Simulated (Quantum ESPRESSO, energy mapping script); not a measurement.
# Spin model of CrBr2 from collinear orders

Wanted: the magnetic order of CrBr2, its couplings and an estimate of its ordering temperature, by PBEsol+U (4.38 eV), QE, GBRV.

Method: PBEsol with U = 4.38 eV on Cr d, ortho-atomic projectors; plane waves, U on orthogonalised atomic orbitals unless named otherwise, collinear spin, no spin–orbit coupling, in Quantum ESPRESSO 7.5.

## 1. Set-up

Symmetry: C2/m, No. 12, monoclinic system. Conventional cell: a = 7.489 Å, b = 3.662 Å, c = 6.507 Å, α = 90.00°, β = 96.41°, γ = 90.00°. Cr has 6 Br at 2.55 to 3.20 Å nearest. Br has 3 Cr at 2.55 to 3.20 Å nearest. Farther neighbours and most contacts between anions are not listed.

As a file:

```cif
data_structure
_symmetry_space_group_name_H-M 'C2/m'
_symmetry_Int_Tables_number 12
_cell_length_a 7.4893
_cell_length_b 3.6621
_cell_length_c 6.5067
_cell_angle_alpha 90.000
_cell_angle_beta 96.414
_cell_angle_gamma 90.000
_cell_volume 177.34
loop_
_atom_site_label
_atom_site_type_symbol
_atom_site_symmetry_multiplicity
_atom_site_Wyckoff_symbol
_atom_site_fract_x
_atom_site_fract_y
_atom_site_fract_z
_atom_site_occupancy
Cr1 Cr 2 a 0.00000 0.00000 0.00000 1
Br1 Br 4 i 0.64577 0.00000 0.23323 1
```

The cell comes from a database of computed structures, and need not be the one that the compound takes in experiment.

The U corrects the self-interaction that lets semilocal functionals spread d and f electrons too far. Its value here is typed, not computed. These runs use Quantum ESPRESSO.

## 2. Parallel start in cell A (6 atoms)

The parallel order is the zero of energy for this cell and mesh.

The potential files are GBRV's for PBEsol; pw.x takes the functional from them.

Input file pw.in:

```
&control
  calculation = 'scf'
  prefix = 'pw'
  outdir = './tmp/'
  pseudo_dir = './pseudo/'
  verbosity = 'low'
/
&system
  ibrav = 0
  nat = 6
  ntyp = 2
  ecutwfc = 45
  ecutrho = 360
  nbnd = 44
  occupations = 'smearing'
  smearing = 'fd'
  degauss = 0.00367493
  nspin = 2
  starting_magnetization(1) = 0.2143
/
&electrons
  conv_thr = 1.5e-08
  electron_maxstep = 120
  mixing_beta = 0.3
  mixing_mode = 'plain'
/
ATOMIC_SPECIES
  Cr 51.9961 Cr.upf
  Br 79.9040 Br.upf
CELL_PARAMETERS angstrom
  3.74466900 -1.83105500 0.00000000
  0.72684700 0.00000000 -6.46594600
  3.74466900 5.49316500 0.00000000
ATOMIC_POSITIONS crystal
  Cr 0.00000000 0.00000000 0.00000000
  Cr 0.50000000 0.00000000 0.50000000
  Br 0.96866100 0.76677200 0.32288700
  Br 0.46866100 0.76677200 0.82288700
  Br 0.53133900 0.23322800 0.17711300
  Br 0.03133900 0.23322800 0.67711300
K_POINTS automatic
  6 4 4 0 0 0
HUBBARD {ortho-atomic}
U Cr-3d 4.38
```

Launch:

```bash
> OMP_NUM_THREADS=1 mpirun -n 4 pw.x -nk 4 -in pw.in > pw.out
```

What it wrote:

```text
Program PWSCF v.7.5 starts
[...]
unit-cell volume          =    1196.7502 (a.u.)^3
     number of atoms/cell      =            6
[...]
number of electrons       =        56.00
     number of Kohn-Sham states=           44
     kinetic-energy cutoff     =      45.0000  Ry
     charge density cutoff     =     360.0000  Ry
     scf convergence threshold =      1.5E-08
[...]
Exchange-correlation= SLA  PW   PSX  PSC
[...]
Hubbard projectors: ortho-atomic
     Hubbard parameters of DFT+U (Dudarev formulation) in eV:
[...]
atomic species   magnetization
[...]
2 Sym. Ops., with inversion, found
[...]
number of k points=    52  Fermi-Dirac smearing, width (Ry)=  0.0037
[...]
Number of occupied Hubbard levels =    6.8000
     Atomic wfc used for Hubbard projectors are orthogonalized
[...]
iteration #  1     ecut=    45.00 Ry     beta= 0.30
[...]
Number of occupied Hubbard levels =    8.9178
[...]
total energy              =    -512.81463522 Ry
     estimated scf accuracy    <       0.33272315 Ry
     total magnetization       =     8.00 Bohr mag/cell
     absolute magnetization    =     8.62 Bohr mag/cell
     iteration #  2     ecut=    45.00 Ry     beta= 0.30
[...]
total energy              =    -512.86570378 Ry
     estimated scf accuracy    <       0.08777396 Ry
     total magnetization       =     8.00 Bohr mag/cell
     absolute magnetization    =     8.42 Bohr mag/cell
     iteration #  3     ecut=    45.00 Ry     beta= 0.30
[...]
total energy              =    -512.88868641 Ry
     estimated scf accuracy    <       0.02022119 Ry
     total magnetization       =     8.00 Bohr mag/cell
     absolute magnetization    =     8.53 Bohr mag/cell
     iteration #  4     ecut=    45.00 Ry     beta= 0.30
[...]
total energy              =    -512.89809196 Ry
     estimated scf accuracy    <       0.00884416 Ry
     total magnetization       =     8.00 Bohr mag/cell
     absolute magnetization    =     8.55 Bohr mag/cell
     iteration #  5     ecut=    45.00 Ry     beta= 0.30
[...]
total energy              =    -512.89966092 Ry
     estimated scf accuracy    <       0.00138332 Ry
     total magnetization       =     8.00 Bohr mag/cell
     absolute magnetization    =     8.56 Bohr mag/cell
     iteration #  6     ecut=    45.00 Ry     beta= 0.30
[...]
total energy              =    -512.90016851 Ry
     estimated scf accuracy    <       0.00012042 Ry
     total magnetization       =     8.00 Bohr mag/cell
     absolute magnetization    =     8.59 Bohr mag/cell
     iteration #  7     ecut=    45.00 Ry     beta= 0.30
[...]
total energy              =    -512.90023224 Ry
     estimated scf accuracy    <       0.00013708 Ry
     total magnetization       =     8.00 Bohr mag/cell
     absolute magnetization    =     8.59 Bohr mag/cell
     iteration #  8     ecut=    45.00 Ry     beta= 0.30
[...]
total energy              =    -512.90024506 Ry
     estimated scf accuracy    <       0.00001951 Ry
     total magnetization       =     8.00 Bohr mag/cell
     absolute magnetization    =     8.59 Bohr mag/cell
     iteration #  9     ecut=    45.00 Ry     beta= 0.30
[...]
total energy              =    -512.90025146 Ry
     estimated scf accuracy    <       0.00001195 Ry
     total magnetization       =     8.00 Bohr mag/cell
     absolute magnetization    =     8.59 Bohr mag/cell
     iteration # 10     ecut=    45.00 Ry     beta= 0.30
[...]
total energy              =    -512.90025367 Ry
     estimated scf accuracy    <       0.00000134 Ry
     total magnetization       =     8.00 Bohr mag/cell
     absolute magnetization    =     8.59 Bohr mag/cell
     iteration # 11     ecut=    45.00 Ry     beta= 0.30
[...]
total energy              =    -512.90025590 Ry
     estimated scf accuracy    <       0.00000176 Ry
     total magnetization       =     8.00 Bohr mag/cell
     absolute magnetization    =     8.59 Bohr mag/cell
     iteration # 12     ecut=    45.00 Ry     beta= 0.30
[...]
total energy              =    -512.90025564 Ry
     estimated scf accuracy    <       0.00000085 Ry
     total magnetization       =     8.00 Bohr mag/cell
     absolute magnetization    =     8.59 Bohr mag/cell
     iteration # 13     ecut=    45.00 Ry     beta= 0.30
[...]
total energy              =    -512.90025596 Ry
     estimated scf accuracy    <       0.00000003 Ry
     total magnetization       =     8.00 Bohr mag/cell
     absolute magnetization    =     8.59 Bohr mag/cell
     iteration # 14     ecut=    45.00 Ry     beta= 0.30
[...]
total energy              =    -512.90025607 Ry
     estimated scf accuracy    <       0.00000003 Ry
     total magnetization       =     8.00 Bohr mag/cell
     absolute magnetization    =     8.59 Bohr mag/cell
     iteration # 15     ecut=    45.00 Ry     beta= 0.30
[...]
total energy              =    -512.90025607 Ry
     estimated scf accuracy    <       0.00000002 Ry
     total magnetization       =     8.00 Bohr mag/cell
     absolute magnetization    =     8.59 Bohr mag/cell
     iteration # 16     ecut=    45.00 Ry     beta= 0.30
[...]
Magnetic moment per site  (integrated on atomic sphere of radius R)
     atom   1 (R=0.252)  charge= 12.0709  magn=  3.6147
     atom   2 (R=0.252)  charge= 12.0712  magn=  3.6147
     atom   3 (R=0.252)  charge=  4.8546  magn= -0.0464
     atom   4 (R=0.252)  charge=  4.8547  magn= -0.0464
     atom   5 (R=0.252)  charge=  4.8547  magn= -0.0464
     atom   6 (R=0.252)  charge=  4.8546  magn= -0.0464
     End of self-consistent calculation
     =================== HUBBARD OCCUPATIONS ===================
     ------------------------ ATOM    1 ------------------------
     Tr[ns(  1)] (up, down, total) =   4.21491  0.20486  4.41978
     Atomic magnetic moment for atom   1 =   4.01005
     SPIN  1
     eigenvalues:
       0.275  0.978  0.987  0.987  0.988
     eigenvectors (columns):
       0.000 -0.040 -0.507 -0.000  0.861
      -0.000  0.730  0.573 -0.000  0.372
       0.853  0.000 -0.000  0.522  0.000
      -0.000  0.682 -0.644  0.000 -0.347
      -0.522  0.000 -0.000  0.853  0.000
     occupation matrix ns (before diag.):
       0.988  0.001 -0.000 -0.000  0.000
       0.001  0.982  0.000 -0.005 -0.000
      -0.000  0.000  0.469  0.000  0.317
      -0.000 -0.005  0.000  0.983 -0.000
[...]
SPIN  2
     eigenvalues:
[...]
eigenvectors (columns):
[...]
occupation matrix ns (before diag.):
[...]
------------------------ ATOM    2 ------------------------
     Tr[ns(  2)] (up, down, total) =   4.21491  0.20486  4.41978
     Atomic magnetic moment for atom   2 =   4.01005
     SPIN  1
     eigenvalues:
[...]
eigenvectors (columns):
[...]
occupation matrix ns (before diag.):
[...]
SPIN  2
     eigenvalues:
[...]
eigenvectors (columns):
[...]
occupation matrix ns (before diag.):
       0.017 -0.003 -0.000  0.002 -0.000
      -0.003  0.025 -0.000  0.007  0.000
      -0.000 -0.000  0.092 -0.000 -0.048
       0.002  0.007 -0.000  0.026  0.000
      -0.000  0.000 -0.048  0.000  0.045
     Number of occupied Hubbard levels =    8.8396
     Number of k-points >= 100: set verbosity='high' to print the bands.
     the Fermi energy is     4.3798 ev
!    total energy              =    -512.90025609 Ry
     estimated scf accuracy    <          1.6E-09 Ry
     smearing contrib. (-TS)   =      -0.00000000 Ry
     internal energy E=F+TS    =    -512.90025609 Ry
     The total energy is F=E-TS. E is the sum of the following terms:
     one-electron contribution =    -348.10329336 Ry
     hartree contribution      =     188.36826819 Ry
     xc contribution           =    -123.50269916 Ry
     ewald contribution        =    -229.80619960 Ry
     Hubbard energy            =       0.14366784 Ry
     total magnetization       =     8.00 Bohr mag/cell
     absolute magnetization    =     8.59 Bohr mag/cell
     convergence has been achieved in  16 iterations
=------------------------------------------------------------------------------=
   JOB DONE.
=------------------------------------------------------------------------------=
```

It took 5.1 min on 4 MPI ranks of Arm Neoverse V1, shared host; peak memory 1.4 GiB.

Spin moment in the sphere by atom:

```tsv
atom	spin moment in the sphere (μB)
Cr1	3.61
Cr2	3.61
Br3	-0.05
Br4	-0.05
Br5	-0.05
Br6	-0.05
```

The run ends ferromagnetic.

## 3. Run 2 (compensated +−; cell A, 6 atoms)

This order reverses 2 of the 2 neighbours at 3.66 Å, 2 of the 4 neighbours at 4.17 Å and 0 of the 2 neighbours at 6.51 Å, counted for an average magnetic atom.

Changes to pw.in since step 2:

```diff
@@ -10,6 +10,6 @@
   nat = 6
-  ntyp = 2
+  ntyp = 3
   ecutwfc = 45
   ecutrho = 360
-  nbnd = 44
+  nbnd = 40
   occupations = 'smearing'
@@ -19,2 +19,3 @@
   starting_magnetization(1) = 0.2143
+  starting_magnetization(2) = -0.2143
 /
@@ -27,3 +28,4 @@
 ATOMIC_SPECIES
-  Cr 51.9961 Cr.upf
+  Cr1 51.9961 Cr.upf
+  Cr2 51.9961 Cr.upf
   Br 79.9040 Br.upf
@@ -34,4 +36,4 @@
 ATOMIC_POSITIONS crystal
-  Cr 0.00000000 0.00000000 0.00000000
-  Cr 0.50000000 0.00000000 0.50000000
+  Cr1 0.00000000 0.00000000 0.00000000
+  Cr2 0.50000000 0.00000000 0.50000000
   Br 0.96866100 0.76677200 0.32288700
@@ -43,2 +45,3 @@
 HUBBARD {ortho-atomic}
-U Cr-3d 4.38
+U Cr1-3d 4.38
+U Cr2-3d 4.38
```

What it wrote:

```text
[banner, memory and clock lines left out]
Program PWSCF v.7.5 starts
[...]
unit-cell volume          =    1196.7502 (a.u.)^3
     number of atoms/cell      =            6
[...]
number of electrons       =        56.00
     number of Kohn-Sham states=           40
     kinetic-energy cutoff     =      45.0000  Ry
     charge density cutoff     =     360.0000  Ry
     scf convergence threshold =      1.5E-08
[...]
Exchange-correlation= SLA  PW   PSX  PSC
[...]
Hubbard projectors: ortho-atomic
     Hubbard parameters of DFT+U (Dudarev formulation) in eV:
[...]
atomic species   magnetization
[...]
2 Sym. Ops., with inversion, found
[...]
number of k points=    52  Fermi-Dirac smearing, width (Ry)=  0.0037
[...]
Number of occupied Hubbard levels =    6.8000
     Atomic wfc used for Hubbard projectors are orthogonalized
[...]
iteration #  1     ecut=    45.00 Ry     beta= 0.30
[...]
Number of occupied Hubbard levels =    8.9492
[...]
total energy              =    -512.82132277 Ry
     estimated scf accuracy    <       0.31431586 Ry
     total magnetization       =     0.00 Bohr mag/cell
     absolute magnetization    =     8.52 Bohr mag/cell
     iteration #  2     ecut=    45.00 Ry     beta= 0.30
[...]
total energy              =    -512.86255892 Ry
     estimated scf accuracy    <       0.09360126 Ry
     total magnetization       =    -0.00 Bohr mag/cell
     absolute magnetization    =     8.33 Bohr mag/cell
     iteration #  3     ecut=    45.00 Ry     beta= 0.30
[...]
total energy              =    -512.88698187 Ry
     estimated scf accuracy    <       0.02100156 Ry
     total magnetization       =     0.00 Bohr mag/cell
     absolute magnetization    =     8.46 Bohr mag/cell
[...]
total energy              =    -512.90020538 Ry
[...]
iteration # 15     ecut=    45.00 Ry     beta= 0.30
[...]
total energy              =    -512.90020542 Ry
     estimated scf accuracy    <       0.00000011 Ry
     total magnetization       =    -0.00 Bohr mag/cell
     absolute magnetization    =     8.51 Bohr mag/cell
     iteration # 16     ecut=    45.00 Ry     beta= 0.30
[...]
Magnetic moment per site  (integrated on atomic sphere of radius R)
     atom   1 (R=0.252)  charge= 12.0701  magn=  3.6036
     atom   2 (R=0.252)  charge= 12.0704  magn= -3.6037
     atom   3 (R=0.252)  charge=  4.8547  magn= -0.0086
     atom   4 (R=0.252)  charge=  4.8548  magn=  0.0086
     atom   5 (R=0.252)  charge=  4.8548  magn=  0.0086
     atom   6 (R=0.252)  charge=  4.8547  magn= -0.0086
     End of self-consistent calculation
     =================== HUBBARD OCCUPATIONS ===================
     ------------------------ ATOM    1 ------------------------
     Tr[ns(  1)] (up, down, total) =   4.21363  0.20799  4.42162
     Atomic magnetic moment for atom   1 =   4.00565
     SPIN  1
     eigenvalues:
       0.275  0.978  0.986  0.987  0.988
     eigenvectors (columns):
      -0.000 -0.047 -0.510 -0.038  0.858
      -0.004  0.761  0.538  0.005  0.362
[...]
occupation matrix ns (before diag.):
[...]
SPIN  2
     eigenvalues:
[...]
eigenvectors (columns):
[...]
occupation matrix ns (before diag.):
[...]
------------------------ ATOM    2 ------------------------
     Tr[ns(  2)] (up, down, total) =   0.20799  4.21364  4.42162
     Atomic magnetic moment for atom   2 =  -4.00565
     SPIN  1
     eigenvalues:
[...]
eigenvectors (columns):
[...]
occupation matrix ns (before diag.):
[...]
SPIN  2
     eigenvalues:
[...]
eigenvectors (columns):
[...]
occupation matrix ns (before diag.):
[...]
-0.000 -0.004 -0.001  0.983  0.001
       0.000  0.002  0.318  0.001  0.792
     Number of occupied Hubbard levels =    8.8432
     Number of k-points >= 100: set verbosity='high' to print the bands.
     the Fermi energy is     4.1257 ev
!    total energy              =    -512.90020545 Ry
     estimated scf accuracy    <       0.00000001 Ry
     smearing contrib. (-TS)   =      -0.00000000 Ry
     internal energy E=F+TS    =    -512.90020545 Ry
     The total energy is F=E-TS. E is the sum of the following terms:
     one-electron contribution =    -348.09291851 Ry
     hartree contribution      =     188.35249282 Ry
     xc contribution           =    -123.49852033 Ry
     ewald contribution        =    -229.80619960 Ry
     Hubbard energy            =       0.14494016 Ry
     total magnetization       =    -0.00 Bohr mag/cell
     absolute magnetization    =     8.51 Bohr mag/cell
     convergence has been achieved in  16 iterations
```

Wall time 4.8 min (4 MPI ranks); peak memory 1.4 GiB; 19 min of CPU time.

Spin moment in the sphere by atom:

```tsv
atom	spin moment in the sphere (μB)
Cr1	3.60
Cr2	-3.60
Br3	-0.01
Br4	0.01
Br5	0.01
Br6	-0.01
```

The run ends antiferromagnetic, 0.34 meV a magnetic atom above the parallel order of its cell, a difference that unlike orbital or electronic states can set, not exchange alone.

## 4. Run 3 (parallel; cell B, 6 atoms)

A new cell needs its own zero of energy.

This run holds the same structure in another cell (a 4.168 → 3.662 Å, b 6.507 → 7.367 Å, c 6.648 → 7.489 Å, α 86.4 → 114.2°, β 81.8 → 90.0°, γ 84.2 → 104.4°).

Input file pw.in:

```
&control
  calculation = 'scf'
  prefix = 'pw'
  outdir = './tmp/'
  pseudo_dir = './pseudo/'
  verbosity = 'low'
/
&system
  ibrav = 0
  nat = 6
  ntyp = 2
  ecutwfc = 45
  ecutrho = 360
  nbnd = 44
  occupations = 'smearing'
  smearing = 'fd'
  degauss = 0.00367493
  nspin = 2
  starting_magnetization(1) = 0.2143
/
&electrons
  conv_thr = 1.5e-08
  electron_maxstep = 120
  mixing_beta = 0.3
  mixing_mode = 'plain'
/
ATOMIC_SPECIES
  Cr 51.9961 Cr.upf
  Br 79.9040 Br.upf
CELL_PARAMETERS angstrom
  0.00000000 -3.66211000 0.00000000
  -3.01782200 1.83105500 -6.46594600
  7.48933800 0.00000000 0.00000000
ATOMIC_POSITIONS crystal
  Cr 0.00000000 0.00000000 0.00000000
  Cr 0.50000000 0.00000000 0.50000000
  Br 0.88338600 0.76677200 0.52916000
  Br 0.38338600 0.76677200 0.02916000
  Br 0.61661400 0.23322800 0.97084000
  Br 0.11661400 0.23322800 0.47084000
K_POINTS automatic
  7 7 4 0 0 0
HUBBARD {ortho-atomic}
U Cr-3d 4.38
```

What it wrote:

```text
[banner, memory and clock lines left out]
Program PWSCF v.7.5 starts
[...]
unit-cell volume          =    1196.7502 (a.u.)^3
     number of atoms/cell      =            6
[...]
number of electrons       =        56.00
     number of Kohn-Sham states=           44
     kinetic-energy cutoff     =      45.0000  Ry
     charge density cutoff     =     360.0000  Ry
[...]
The total energy is F=E-TS. E is the sum of the following terms:
     one-electron contribution =    -348.10257875 Ry
     hartree contribution      =     188.36749412 Ry
     xc contribution           =    -123.50262785 Ry
     ewald contribution        =    -229.80619960 Ry
     Hubbard energy            =       0.14366290 Ry
     total magnetization       =     8.00 Bohr mag/cell
     absolute magnetization    =     8.59 Bohr mag/cell
     convergence has been achieved in  15 iterations
[key lines of the parts left out:]
!    total energy              =    -512.90024918 Ry
the Fermi energy is     4.4506 ev
```

The job ended after 4.8 min (4 MPI ranks; peak memory 1.6 GiB).

The run ends ferromagnetic. For each magnetic atom its energy differs from the parallel run of the first cell by 0.05 meV, an error that one common reference would have brought in.

(Continued in part 2 of 2.)

[Logs and program files are shortened in this print: banners, set-up blocks, solver, clock and traceback lines can be left out without a mark of their own.]

[Logs are printed without paths, hosts, clocks, repeated set-up lines and the standing remarks that a program may print on its own settings, such as how far it seeks lower states.]

[Hosts, paths, dates, database ids (printed as entryN), source tags and the programs' standing remarks are cut or masked in the printed files.]

[Where a cell is said to come from a database of computed structures, the database is the Materials Project.]
